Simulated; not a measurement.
input.yaml

```yaml
crystal:
  lattice:
    - [-1.2914979404, 1.2914905862, 1.8263601381]
    - [1.2914905862, -1.2914979404, 1.8263601381]
    - [1.2914970059, 1.2914970059, -1.8263736073]
  atoms:
    - { symbol: C, position: [0.9999990826, 9.174e-07, 0.0] }
    - { symbol: C, position: [0.7500009174, 0.2499990826, 0.5] }
hamiltonian:
  xc: r2scan
  pseudopotentials:
    kind: paw
    paw:
      C: "pseudopotentials/C.paw"
basis:
  ecutwfc: 500
  fft_grid_basis: typed
kpoints:
  mp_grid: { grid: [17, 17, 20], shift: [0, 0, 0] }
magnetization:
  spin_polarized: false
scf:
  occupations: { method: fermi_dirac, width: 0.1 }
  lower_state_search: "off"
output:
  stress: true
```

Terminal output

```
Warning: 44 symmetry operations that the atoms keep within the bar at which the run's group was sought (crystal.symmetry.tolerance 1.0e-5, or twice it) were not taken beside the 4 unitary ones that the detection took (of a slab, those that keep its plane). If the more symmetric cell is meant, write the vectors of crystal.lattice to more decimals, or, with the positions in fractional coordinates, give it by lengths and angles (which lays the cell in the standard orientation, to which the deck's other Cartesian keys then refer), with the lengths that are meant to be equal typed equal, the angles likewise, and each angle that the symmetry fixes typed at its exact value (of a frozen-density pass: in the run whose state it reads). The detection then takes those 44 too, where the atoms keep them as a group. The lattice (crystal.lattice as typed, or as saved on a frozen-density pass laid at its state's geometry) misses each of them by more than the tolerance, the farthest off changing a squared length by the fraction 9.8e-5. The run does not impose them: its cell is that one, or, where this deck is also told that its lattice was moved onto its group, that cell laid onto the operations that were taken. If the cell is strained on purpose, what lies past the tolerance is rightly left out.
Engine: dft, x86_64-unknown-linux-gnu
Pseudopotentials: kind: paw
Pseudopotential: C, paw, valence charge 4, recommended cutoff 500 eV (meta_gga) 
Functional definition: r2SCAN
  parameter k0 = 0.174
  parameter k1 = 0.065
  parameter a1 = 4.9479
  exchange = r2scan_x(k0 = k0, k1 = k1, a1 = a1)
  correlation = r2scan_c
Crystal: 2 atoms, lattice volume = 12.185 Å³
Basis set: ecut = 500 eV, 331 PW (Γ), exchange–correlation on 80×80×80 points (64 copies of the dense FFT grid, shifted against one another)
Bands: 8, of which v1, the nominal top of the filled ones, is band 4 counted from 1 (3 counted from 0)
Symmetry: 4 space group operations
Space group: C2/c (ITA 15), of the structure as read, at distance tolerance 1.2e-5 Å
k-points: 1539 of 5780
Non-local potential: C, projectors of the file, l = 0: 2, l = 1: 2, l = 2: 1
PAW form: soft (Blöchl's): semilocal exchange-correlation on the pseudo side does not see the compensation charge
PAW frozen core: C, regenerated for the run's functional (the file was generated under x = pbe(κ = 0.804, μ = 0.2195149727645171), c = pbe(β = 0.06672455060314922))
PAW one-centre angular grid: C, 302 points (default); XC on 239 of its mesh's 2573 points in the sphere
Initial density: superposition of atomic densities (neutral atoms: chi_scale 0, normalization atom), corrected by the library's trained network
Initial wavefunctions: pseudopotential atomic-orbital guess
Functional: x = r2scan, c = r2scan; τ floored in thin density (d = 2e-4 eV/Å³)
SCF iter   1: F=-503.020013 eV  HF=-502.973055 eV  |F-HF|=4.70e-2  |Δ(HF+E_count)|=         —  Δρ=9.16e-3  dr2=2.80e-3  dr2_τ=3.08e-1  ethr=1.77e-3  ⟨swp⟩=4.5  Hψ=80409  notcnv=0
SCF iter   2: F=-503.021442 eV  HF=-503.021417 eV  |F-HF|=2.55e-5  |Δ(HF+E_count)|=   4.84e-2  Δρ=5.56e-3  dr2=1.07e-3  dr2_τ=5.41e-5  ethr=3.50e-5  ⟨swp⟩=2.0  Hψ=36936  notcnv=0
SCF iter   3: F=-503.021452 eV  HF=-503.021429 eV  |F-HF|=2.31e-5  |Δ(HF+E_count)|=   1.24e-5  Δρ=1.62e-3  dr2=9.81e-5  dr2_τ=1.19e-5  ethr=1.34e-5  ⟨swp⟩=1.6  Hψ=14899  notcnv=0
SCF iter   4: F=-503.021457 eV  HF=-503.021455 eV  |F-HF|=2.19e-6  |Δ(HF+E_count)|=   2.57e-5  Δρ=4.10e-4  dr2=6.27e-6  dr2_τ=3.96e-7  ethr=1.23e-6  ⟨swp⟩=1.5  Hψ=14764  notcnv=0
SCF iter   5: F=-503.021457 eV  HF=-503.021457 eV  |F-HF|=2.10e-7  |Δ(HF+E_count)|=   2.28e-6  Δρ=1.08e-4  dr2=4.41e-7  dr2_τ=4.95e-8  ethr=7.83e-8  ⟨swp⟩=1.2  Hψ=12964  notcnv=0
SCF iter   6: F=-503.021457 eV  HF=-503.021457 eV  |F-HF|=1.95e-9  |Δ(HF+E_count)|=   2.57e-7  Δρ=7.75e-6  dr2=2.11e-9  dr2_τ=3.18e-10  ethr=1.25e-9  ⟨swp⟩=4.4  Hψ=37557  notcnv=0
SCF 1 converged in 6 iterations: F = -503.021457 eV  dr2 = 2.11e-9
SCF converged after 6 iterations
Free energy (F): -503.021457 eV
Harris-Foulkes:  -503.021457 eV  (|F-HF|=1.95e-9)
Internal energy: -503.021457 eV  (E = F + TS)
E sigma→0 (E₀):  -503.021457 eV
Fermi energy:    14.102415 eV
--- Per-component energies (eV) ---
  E_band       = 23.722030
  E_kinetic    = 179.240185
  E_local      = -126.232114  (includes V_loc(G=0)·N_el)
  E_nonlocal   = 51.702132
  E_hartree    = 27.651648
  E_xc         = -94.555951
  E_vxc        = -130.589248  (∫ρ·V_xc dr)
  E_paw        = -201.017915  (= ΣΔE_a)
  E_vpaw       = -12.608108  (= ΣTr[D̂ρ^β])
  E_aug_tail   = 0.000009  (compensation charges beyond the density's cutoff)
  E_vtau       = 6.905925  (kinetic-family band-sum trace: ∫τ·v_τ [+ j·A + Jᵃ·Aᵃ] dr)
  E_ewald      = -339.759905
  E_core_change = -0.049547  (= ΣΔE_core)
  E_smearing   = -0.000000  (= −TS)
  E_closure    = 0.000000  (closes the sum)
  Σ components = -503.021457   (vs F -503.021457, Δ=0.00e0)
--- Stress (GPa, compression-positive) ---
      -30.113639       0.000246       0.003588
        0.000246     -30.113639       0.003588
        0.003588       0.003588     -30.069848
  P = ⅓ Tr σ = -30.0990 GPa (-300.990 kbar)
```

Launched by

```sh
dft run input.yaml --threads 1 --pin off --max-ram 3584MiB --backend cpu --events-out ev --progress --plain --runs-dir out
```

On 1 thread of Intel(R) Xeon(R) Platinum 8259CL CPU @ 2.50GHz (Skylake/Cascade Lake) (shared host) this took about 25 s of wall time and 24 s of CPU time.
